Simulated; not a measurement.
Computed with an electronic-structure code, DFT PBE, scalar-relativistic, plane waves, PAW. Cutoff 420 eV, Γ-centred meshes of about 0.25 Å⁻¹ or finer for metals and 0.3 Å⁻¹ for insulators (2π included), Gaussian smearing. No spin polarisation.

All energies are static (0 K, no zero-point motion).

Two forms of Mg₃ZnO₄ were relaxed alike.

A.

```
CELL_PARAMETERS angstrom
4.27550 0.00000 0.00000
0.00000 4.27550 0.00000
0.00000 0.00000 4.27550
ATOMIC_POSITIONS crystal
Mg 0.50000 0.00000 0.50000
Mg 0.50000 0.50000 0.00000
Mg 0.00000 0.50000 0.50000
Zn 0.00000 0.00000 0.00000
O 0.50000 0.00000 0.00000
O 0.50000 0.50000 0.50000
O 0.00000 0.50000 0.00000
O 0.00000 0.00000 0.50000
```

B.

```
CELL_PARAMETERS angstrom
3.02475 0.00000 0.00000
0.00000 3.02475 0.00000
0.00000 0.00000 8.54079
ATOMIC_POSITIONS crystal
Mg 0.50000 0.50000 0.75058
Mg 0.00000 0.00000 0.50000
Mg 0.50000 0.50000 0.24942
Zn 0.00000 0.00000 0.00000
O 0.00000 0.00000 0.25270
O 0.50000 0.50000 0.00000
O 0.00000 0.00000 0.74730
O 0.50000 0.50000 0.50000
```

Problem. Which arrangement of the elements on these sites is preferred, and by what margin?

Solution. They are level within the accuracy (2 meV/atom apart, with A the lower in these runs). The two share one framework of sites and differ in which element sits where. A has Mg and Zn ordered on rock salt sites, space group Pm-3m (No. 221), 9.8 Å³/atom and a gap of 2.14 eV on its mesh; B has Mg and Zn ordered on rock salt sites, space group P4/mmm (No. 123), 9.8 Å³/atom and a gap of 2.48 eV. Counting O atoms around Mg and Zn (those within 1.25 times the shortest such distance or 1.15 times the sum of covalent radii), A and B both have Mg 6, Zn 6. In A, Mg is surrounded by 6 O at 2.14 Å; Zn is surrounded by 6 O at 2.14 Å; O on a site of symmetry 4/mmm has 2 Zn at 2.14 Å and 4 Mg at 2.14 Å; 1 more site not described. In B, Mg on a site of symmetry 4mm is surrounded by 6 O at 2.13–2.14 Å; Zn is surrounded by 6 O at 2.14–2.16 Å; O on a site of symmetry 4mm is surrounded by 5 Mg at 2.11–2.14 Å and 1 Zn at 2.16 Å; 3 more sites not described. Both come from trial cells of a structure search.

Kohn–Sham gaps at this level usually fall short of measured ones. With atoms moved at random, A came back. B had no clear such test and can be a saddle point.

Run times: of two of the runs behind this (PBE cell relaxation; inputs of 8 atoms), the shorter took 16 s of wall time and the longer 60 s, on one thread of Intel Xeon at 2.7 GHz. Launch command: `dft run input.yaml --threads 1 --pin off --max-ram 2560MiB --backend cpu --events-out ev --progress --plain --runs-dir out`. The hosts were shared, and the program was a development build.
